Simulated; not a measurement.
Structures of CsScCl3: which is lowest?

Plane-wave DFT with scalar-relativistic PAW potentials, cutoff 420 eV, Γ-centred meshes chosen by cell and gap, Gaussian smearing with energies taken to zero width. Every cell was relaxed (cell and atoms) in a run of its own, within the symmetry of its start. Functional: PBE.

Relaxed structures (starts from databases or built by putting these elements on another compound's sites):
A. Pm-3m, 5 atoms in the computed cell, a = 5.187 Å; sites (symmetry × multiplicity) Cs m-3m × 1, Sc m-3m × 1, Cl 4/mm.m × 3; start: built
B. I4mm, 5 atoms in the computed cell, a = 5.054 Å, c = 15.550 Å; sites (symmetry × multiplicity) Cs 4mm × 2, Sc 4mm × 2, Cl 2mm. × 4 + 4mm × 2; start: built

Question: Rank them by energy. Could pressure change the order?

Answer:
```csv
structure,group,E − E(lowest) (meV/atom),V (Å³/atom),gap on mesh (eV)
A,Pm-3m,0.0,27.91,0.00
B,I4mm,148,39.72,0.00
```

A is lowest, 148 meV/atom under B. The lowest is also the densest of these, so pressure wouldn't bring one of the others in at first order. Other structures may lie lower than all of these, and vibrations aren't counted.

Spin-orbit coupling is left out, which matters for the bands of heavy elements. Spin polarisation was left out, and a magnetic state may lie lower.

Run times: of two timed runs behind this (PBE cell relaxation; inputs of 5 atoms), the shorter took 27 s of wall time and the longer 1.8 min, on one thread of Arm Neoverse V2. Launch command: `dft run input.yaml --threads 1 --pin off --max-ram 2560MiB --backend cpu --events-out ev --progress --plain --runs-dir out`. The hosts were shared, so the times are rough. The program was a development build.
